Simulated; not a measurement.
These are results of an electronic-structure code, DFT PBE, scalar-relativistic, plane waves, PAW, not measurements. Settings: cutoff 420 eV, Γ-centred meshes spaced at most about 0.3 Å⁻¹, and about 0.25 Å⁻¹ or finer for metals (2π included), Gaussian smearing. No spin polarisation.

All energies are static (0 K, no zero-point motion).

Task: Order these relaxed structures of Sc₄SiS₂ by energy, lowest first, with the energy over the lowest of them.
A. Space group I-42d (No. 122), tetragonal, a = 8.006 Å, c = 7.870 Å. Sc has 2 S at 2.58–2.59 Å, 1 Si at 2.65 Å, 2 S at 2.87–3.00 Å, 1 Si at 2.87 Å and 3 Sc at 3.04–3.19 Å; Si is surrounded by 4 Sc at 2.65 Å and 4 Sc at 2.87 Å; S is surrounded by 4 Sc at 2.58–2.59 Å and 4 Sc at 2.87–3.00 Å.
B. Space group P4/mmm (No. 123), tetragonal, a = 5.225 Å, c = 5.228 Å. Around Sc on a site of symmetry 4/mmm lie 4 S at 2.61 Å and 2 Si at 2.61 Å; Sc on a second site of symmetry 4/mmm has 4 S at 2.61 Å; Si is surrounded by 6 Sc at 2.61 Å; around S lie 6 Sc at 2.61 Å; 1 more site not described.
C. Space group P-3m1 (No. 164), trigonal, a = 3.542 Å, c = 12.805 Å. Sc on its first site has 3 S at 2.66 Å; Sc on its second site has 3 S at 2.64 Å and 3 Si at 2.68 Å; Si has 6 Sc at 2.68 Å; around S lie 6 Sc at 2.64–2.66 Å.

Result: A (0 meV/atom), B (14 meV/atom), C (79 meV/atom). Counting S or Si atoms around Sc (for each partner element, those within 1.25 times its shortest distance or 1.15 times the sum of covalent radii, where it is the nearest in units of that sum or under 1.3; a slash parts the counts of unlike sites): A has Sc 6; B has Sc 4/6; C has Sc 3/6. All come from invented guesses. The lowest form computed isn't among them: it has space group Cmmm (No. 65), 20.3 Å³/atom and lies 20 meV/atom below the best shown.

The k mesh leaves some 4 meV/atom of noise in the energy of each metallic cell. Cells relaxed within their symmetry can be saddle points. Some candidate types were left out of the draw beforehand, so a known form may be missing.
